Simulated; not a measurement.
# ThP (zincblende): equation of state

How stiff is ThP (zincblende)? Energies and pressures are computed at volumes on both sides of the relaxed cell and fitted. The start comes from a prototype table, not from a measured structure.

Computed with an electronic-structure code (DFT HSE06, scalar-relativistic, plane waves, PAW, unless a step's input says otherwise).

### 1 The starting structure

The structure is cubic, space group F-43m (No. 216). Conventional cell: a = 6.426 Å, b = 6.426 Å, c = 6.426 Å, α = 90.00°, β = 90.00°, γ = 90.00°. Around Th (site symmetry -43m) lie 4 P at 2.78 Å. P (site symmetry -43m) has 4 Th at 2.78 Å as nearest neighbours.

Coordinates:

```cif
data_structure
_symmetry_space_group_name_H-M 'F-43m'
_symmetry_Int_Tables_number 216
_cell_length_a 6.4263
_cell_length_b 6.4263
_cell_length_c 6.4263
_cell_angle_alpha 90.000
_cell_angle_beta 90.000
_cell_angle_gamma 90.000
_cell_volume 265.39
loop_
_atom_site_label
_atom_site_type_symbol
_atom_site_symmetry_multiplicity
_atom_site_Wyckoff_symbol
_atom_site_fract_x
_atom_site_fract_y
_atom_site_fract_z
_atom_site_occupancy
Th1 Th 4 a 0.00000 0.00000 0.00000 1
P1 P 4 d 0.25000 0.25000 0.75000 1
```

This cell comes from an earlier session at HSE06: 33.174 Å³/atom at 0.00 GPa, on a 6×6×6 mesh.

Volume factors to run: 0.980, 1.020, 0.960, 1.040.

### 2 Scaling the volume by 0.980

Input file input.yaml:

```yaml
crystal:
  lattice:
    - [0.0, 3.1915911386, 3.1915911386]
    - [3.1915911386, 0.0, 3.1915911386]
    - [3.1915911386, 3.1915911386, 0.0]
  atoms:
    - { symbol: Th, position: [0.0, 0.0, 0.0] }
    - { symbol: P, position: [0.25, 0.25, 0.25] }
basis:
  ecutwfc: 420
  ecutrho_ratio: 4
kpoints:
  mp_grid: { grid: [6, 6, 6] }
hamiltonian:
  xc: hse06
scf:
  occupations: { method: gaussian, width: 0.05 }
output:
  forces: true
  stress: true
  eigenvalues: true
```

Standard output (excerpt; [...] marks lines left out):

```text
Warning: output.stress: scf.convergence.dr2_threshold = 1e-7 eV (the SCF's general default) is looser than the 2e-10 eV advised for a printed stress (1e-10 eV for each atom of the cell: 2). What an SCF threshold leaves in a stress goes as its square root, and in the free energy as the [...]
Warning: output.stress: scf.exx.energy_threshold = 1e-6 eV is looser than the 2e-8 eV advised for a stress under a hybrid functional (1e-8 eV for each atom of the cell: 2). Every SCF of the exchange loop can meet its threshold on dr2 while the loop round them stops early: no threshold on [...]
Warning: RAYON_NUM_THREADS=4 ignored (pool sized by the plan → 4); use --threads N
[...]
Pseudopotentials: kind: paw
Pseudopotential: Th, paw, valence charge 12, recommended cutoff 420 eV (normal), Th.paw
Pseudopotential: P, paw, valence charge 5, recommended cutoff 420 eV (normal), P.paw
Functional definition: HSE06
[...]
Crystal: 2 atoms, lattice volume = 65.021 Å³
Basis set: ecut = 420 eV, 1243 PW (Γ), exchange–correlation on 64×64×64 points (8 copies of the dense FFT grid, shifted against one another)
Bands: 13, of which v1, the nominal top of the filled ones, is band 9 counted from 1 (8 counted from 0)
Symmetry: 24 space group operations
Space group: F-43m (ITA 216), of the structure as read, at distance tolerance 4.0e-5 Å
k-points: 16 of 216 (time reversal used)
[...]
SCF iter   1: F=—  HF=-13990.836213 eV  |F-HF|=—  |Δ(HF+E_count)|=         —  Δρ=3.76e-3  dr2=1.26e-2  ethr=1.77e-3  ⟨swp⟩=6.6  Hψ=1103  notcnv=0
[...]
Frozen-core exchange: fock
[...]
SCF 2 stopped early in 7 iterations: F = -13993.851598 eV  dr2 = 8.83e-7
hybrid outer 1: dexx = +1.812e-2 eV, tail = 2.31e-5 eV
[...]
Frozen-core exchange: fock
[...]
SCF iter   5: F=-13993.851723 eV  HF=-13993.851723 eV  |F-HF|=5.82e-11  |Δ(HF+E_count)|=   6.60e-9  Δρ=2.56e-7  dr2=2.77e-10  ethr=1.05e-10  ⟨swp⟩=4.4  Hψ=506  notcnv=0  defer=2
[...]
hybrid outer 2: dexx = +1.401e-6 eV, tail = 5.22e-9 eV, Δε = 2.86e-3 eV (about 4.60e-5 eV left of the loop's levels)
hybrid SCF converged: 2 outer / 12 inner (+9 warm-up), last move |dexx| = 1.40e-6 eV, tail = 5.22e-9 eV
Stability not checked: this state was not tested for a lower state beside it, because the functional holds exact exchange (a hybrid, or Hartree-Fock), whose exchange loop this test does not read (fock_operator; see scf.lower_state_search)
Free energy (F): -13993.851723 eV
Frozen-core exchange: fock
[...]
E sigma→0 (E₀):  -13993.851114 eV
Entropy (-TS):   -0.001217 eV (-0.609 meV/atom)
Fermi energy:    9.725942 eV
[...]
--- Forces (eV/Å), atoms counted from 1 ---
  atom   1  Th    -0.00000000     0.00000000    -0.00000000
  atom   2  P     -0.00000000     0.00000000    -0.00000000
[...]
--- Stress (GPa, compression-positive) ---
        1.544907       0.000000      -0.000000
        0.000000       1.544907       0.000000
       -0.000000       0.000000       1.544907
  P = ⅓ Tr σ = 1.5449 GPa (15.449 kbar)
--- Band table (eV; the first three rows and the last of 16) ---
  k-point 0: bands = ["-33.6020", "-10.2263", "-10.2263", "-10.2263", "-2.6685", "5.4105", "5.4105", "5.4105", "9.3573", "11.2738", "11.2738", "11.9568", "11.9568"]
[...]
```

Run time: 19 s. Hardware: 4 threads of an x86-64 CPU, shared host; peak memory 1.9 GiB.

This gives: volume 32.510 Å³/atom, pressure 1.54 GPa, no gap.

### 3 Volume × 1.020

input.yaml, as its differences from that of step 2:

```diff
@@ -2,5 +2,5 @@
   lattice:
-    - [0.0, 3.1915911386, 3.1915911386]
-    - [3.1915911386, 0.0, 3.1915911386]
-    - [3.1915911386, 3.1915911386, 0.0]
+    - [0.0, 3.2344364007, 3.2344364007]
+    - [3.2344364007, 0.0, 3.2344364007]
+    - [3.2344364007, 3.2344364007, 0.0]
   atoms:
```

Standard output (excerpt; [...] marks lines left out):

```text
Warning: output.stress: scf.convergence.dr2_threshold = 1e-7 eV (the SCF's general default) is looser than the 2e-10 eV advised for a printed stress (1e-10 eV for each atom of the cell: 2). What an SCF threshold leaves in a stress goes as its square root, and in the free energy as the [...]
Warning: output.stress: scf.exx.energy_threshold = 1e-6 eV is looser than the 2e-8 eV advised for a stress under a hybrid functional (1e-8 eV for each atom of the cell: 2). Every SCF of the exchange loop can meet its threshold on dr2 while the loop round them stops early: no threshold on [...]
Warning: RAYON_NUM_THREADS=4 ignored (pool sized by the plan → 4); use --threads N
[...]
[... 4 set-up lines as earlier in the session ...]
[...]
Crystal: 2 atoms, lattice volume = 67.675 Å³
Basis set: ecut = 420 eV, 1363 PW (Γ), exchange–correlation on 64×64×64 points (8 copies of the dense FFT grid, shifted against one another)
[...]
SCF iter   4: F=-13993.852060 eV  HF=-13993.852060 eV  |F-HF|=7.13e-10  |Δ(HF+E_count)|=  9.86e-10  Δρ=1.38e-6  dr2=5.99e-9  ethr=4.51e-11  ⟨swp⟩=4.3  Hψ=605  notcnv=0  defer=19
[...]
hybrid outer 2: dexx = +1.589e-6 eV, tail = 1.68e-8 eV, Δε = 2.81e-3 eV (about 7.84e-5 eV left of the loop's levels)
hybrid SCF converged: 2 outer / 11 inner (+8 warm-up), last move |dexx| = 1.59e-6 eV, tail = 1.68e-8 eV
Stability not checked: this state was not tested for a lower state beside it, because the functional holds exact exchange (a hybrid, or Hartree-Fock), whose exchange loop this test does not read (fock_operator; see scf.lower_state_search)
Free energy (F): -13993.852060 eV
Frozen-core exchange: fock
[...]
E sigma→0 (E₀):  -13993.851457 eV
Entropy (-TS):   -0.001208 eV (-0.604 meV/atom)
Fermi energy:    9.293689 eV
[...]
--- Forces (eV/Å), atoms counted from 1 ---
  atom   1  Th     0.00000000     0.00000000    -0.00000000
  atom   2  P     -0.00000000     0.00000000    -0.00000000
[...]
--- Stress (GPa, compression-positive) ---
       -1.408365      -0.000000      -0.000000
       -0.000000      -1.408365       0.000000
       -0.000000       0.000000      -1.408365
  P = ⅓ Tr σ = -1.4084 GPa (-14.084 kbar)
--- Band table (eV; the first three rows and the last of 16) ---
  k-point 0: bands = ["-34.2090", "-10.8031", "-10.8031", "-10.8031", "-3.0123", "5.0601", "5.0601", "5.0601", "8.8803", "10.7773", "10.7773", "11.4108", "11.4108"]
[...]
```

Run time: 22 s. Hardware: 4 threads of an x86-64 CPU, shared host; peak memory 1.9 GiB.

This gives: volume 33.837 Å³/atom, pressure -1.41 GPa, no gap.

### 4 At 0.960 of the relaxed volume

input.yaml, as its differences from that of step 3:

```diff
@@ -2,5 +2,5 @@
   lattice:
-    - [0.0, 3.2344364007, 3.2344364007]
-    - [3.2344364007, 0.0, 3.2344364007]
-    - [3.2344364007, 3.2344364007, 0.0]
+    - [0.0, 3.1697302393, 3.1697302393]
+    - [3.1697302393, 0.0, 3.1697302393]
+    - [3.1697302393, 3.1697302393, 0.0]
   atoms:
```

Standard output (excerpt; [...] marks lines left out):

```text
Warning: output.stress: scf.convergence.dr2_threshold = 1e-7 eV (the SCF's general default) is looser than the 2e-10 eV advised for a printed stress (1e-10 eV for each atom of the cell: 2). What an SCF threshold leaves in a stress goes as its square root, and in the free energy as the [...]
Warning: output.stress: scf.exx.energy_threshold = 1e-6 eV is looser than the 2e-8 eV advised for a stress under a hybrid functional (1e-8 eV for each atom of the cell: 2). Every SCF of the exchange loop can meet its threshold on dr2 while the loop round them stops early: no threshold on [...]
Warning: RAYON_NUM_THREADS=4 ignored (pool sized by the plan → 4); use --threads N
[...]
[... 4 set-up lines as earlier in the session ...]
[...]
Crystal: 2 atoms, lattice volume = 63.694 Å³
Basis set: ecut = 420 eV, 1243 PW (Γ), exchange–correlation on 60×60×60 points (8 copies of the dense FFT grid, shifted against one another)
[...]
SCF iter   4: F=-13993.831977 eV  HF=-13993.831977 eV  |F-HF|=7.16e-9  |Δ(HF+E_count)|=   8.40e-8  Δρ=2.58e-6  dr2=8.27e-9  ethr=1.85e-10  ⟨swp⟩=6.6  Hψ=843  notcnv=0  defer=15
[...]
hybrid outer 2: dexx = +1.276e-6 eV, tail = 2.18e-8 eV, Δε = 3.12e-3 eV (about 1.04e-4 eV left of the loop's levels)
hybrid SCF converged: 2 outer / 11 inner (+10 warm-up), last move |dexx| = 1.28e-6 eV, tail = 2.18e-8 eV
Stability not checked: this state was not tested for a lower state beside it, because the functional holds exact exchange (a hybrid, or Hartree-Fock), whose exchange loop this test does not read (fock_operator; see scf.lower_state_search)
Free energy (F): -13993.831977 eV
Frozen-core exchange: fock
[...]
E sigma→0 (E₀):  -13993.831360 eV
Entropy (-TS):   -0.001234 eV (-0.617 meV/atom)
Fermi energy:    9.953697 eV
[...]
--- Forces (eV/Å), atoms counted from 1 ---
  atom   1  Th    -0.00000000     0.00000000    -0.00000000
  atom   2  P     -0.00000000     0.00000000     0.00000000
[...]
--- Stress (GPa, compression-positive) ---
        3.248091       0.000000      -0.000000
        0.000000       3.248091       0.000000
       -0.000000       0.000000       3.248091
  P = ⅓ Tr σ = 3.2481 GPa (32.481 kbar)
--- Band table (eV; the first three rows and the last of 16) ---
  k-point 0: bands = ["-33.2837", "-9.9239", "-9.9239", "-9.9239", "-2.4847", "5.5966", "5.5966", "5.5966", "9.6080", "11.5349", "11.5349", "12.2426", "12.2426"]
[...]
```

It took 23 s on 4 threads of an x86-64 CPU, shared host; peak memory 1.8 GiB.

Read off: volume 31.847 Å³/atom, pressure 3.25 GPa, no gap.

### 5 Volume × 1.040

input.yaml, as its differences from that of step 4:

```diff
@@ -2,5 +2,5 @@
   lattice:
-    - [0.0, 3.1697302393, 3.1697302393]
-    - [3.1697302393, 0.0, 3.1697302393]
-    - [3.1697302393, 3.1697302393, 0.0]
+    - [0.0, 3.255439823, 3.255439823]
+    - [3.255439823, 0.0, 3.255439823]
+    - [3.255439823, 3.255439823, 0.0]
   atoms:
```

Standard output (excerpt; [...] marks lines left out):

```text
Warning: output.stress: scf.convergence.dr2_threshold = 1e-7 eV (the SCF's general default) is looser than the 2e-10 eV advised for a printed stress (1e-10 eV for each atom of the cell: 2). What an SCF threshold leaves in a stress goes as its square root, and in the free energy as the [...]
Warning: output.stress: scf.exx.energy_threshold = 1e-6 eV is looser than the 2e-8 eV advised for a stress under a hybrid functional (1e-8 eV for each atom of the cell: 2). Every SCF of the exchange loop can meet its threshold on dr2 while the loop round them stops early: no threshold on [...]
Warning: RAYON_NUM_THREADS=4 ignored (pool sized by the plan → 4); use --threads N
[...]
[... 4 set-up lines as earlier in the session ...]
[...]
Crystal: 2 atoms, lattice volume = 69.002 Å³
Basis set: ecut = 420 eV, 1363 PW (Γ), exchange–correlation on 64×64×64 points (8 copies of the dense FFT grid, shifted against one another)
[...]
SCF iter   4: F=-13993.835017 eV  HF=-13993.835017 eV  |F-HF|=8.53e-10  |Δ(HF+E_count)|=   1.37e-9  Δρ=1.44e-6  dr2=7.01e-9  ethr=5.44e-11  ⟨swp⟩=4.4  Hψ=602  notcnv=0  defer=20
[...]
hybrid outer 2: dexx = +1.713e-6 eV, tail = 1.89e-8 eV, Δε = 2.79e-3 eV (about 8.14e-5 eV left of the loop's levels)
hybrid SCF converged: 2 outer / 11 inner (+9 warm-up), last move |dexx| = 1.71e-6 eV, tail = 1.89e-8 eV
Stability not checked: this state was not tested for a lower state beside it, because the functional holds exact exchange (a hybrid, or Hartree-Fock), whose exchange loop this test does not read (fock_operator; see scf.lower_state_search)
Free energy (F): -13993.835017 eV
Frozen-core exchange: fock
[...]
E sigma→0 (E₀):  -13993.834414 eV
Entropy (-TS):   -0.001206 eV (-0.603 meV/atom)
Fermi energy:    9.088275 eV
[...]
--- Forces (eV/Å), atoms counted from 1 ---
  atom   1  Th    -0.00000000     0.00000000     0.00000000
  atom   2  P     -0.00000000     0.00000000    -0.00000000
[...]
--- Stress (GPa, compression-positive) ---
       -2.685850       0.000000      -0.000000
       -0.000000      -2.685850       0.000000
       -0.000000       0.000000      -2.685850
  P = ⅓ Tr σ = -2.6858 GPa (-26.858 kbar)
--- Band table (eV; the first three rows and the last of 16) ---
  k-point 0: bands = ["-34.4984", "-11.0783", "-11.0783", "-11.0783", "-3.1734", "4.8949", "4.8949", "4.8949", "8.6532", "10.5410", "10.5410", "11.1499", "11.1499"]
[...]
```

Run time: 24 s. Hardware: 4 threads of an x86-64 CPU, shared host; peak memory 1.9 GiB.

This gives: volume 34.501 Å³/atom, pressure -2.69 GPa, no gap.

### 6 The fit

Energies have the smearing extrapolated to zero and count from the lowest point.

```csv
volume (Å³/atom),energy (meV/atom),pressure (GPa),gap (eV)
31.847,13.02,3.25,metal
32.510,3.14,1.54,metal
33.174,0.00,0.00,metal
33.837,2.97,-1.41,metal
34.501,11.49,-2.69,metal
```

volume (Å³/atom), energy (meV/atom) and a bar:
```
    31.85       13.0 ##############################
    32.51        3.1 #######
    33.17        0.0 
    33.84        3.0 #######
    34.50       11.5 ##########################
```

### 7 Summary of results

| quantity | value |
| --- | --- |
| V0 | 33.172 Å³/atom |
| B0 | 74 GPa |
| B0′ | 3.8 |
| scatter of the fit | 0.000 meV/atom |

In words: A third-order Birch–Murnaghan fit puts the minimum at 33.17 Å³/atom with a bulk modulus of 74 GPa. One per cent of compression takes about 0.74 GPa. These are values at 0 K without zero-point motion. Spin–orbit coupling is left out, though the cell holds Th; in elements this heavy it can shift levels and gaps by tenths of an eV. The program warned that the SCF threshold is loose for the stress of this hybrid run. For a metal under a hybrid functional this mesh is coarse.
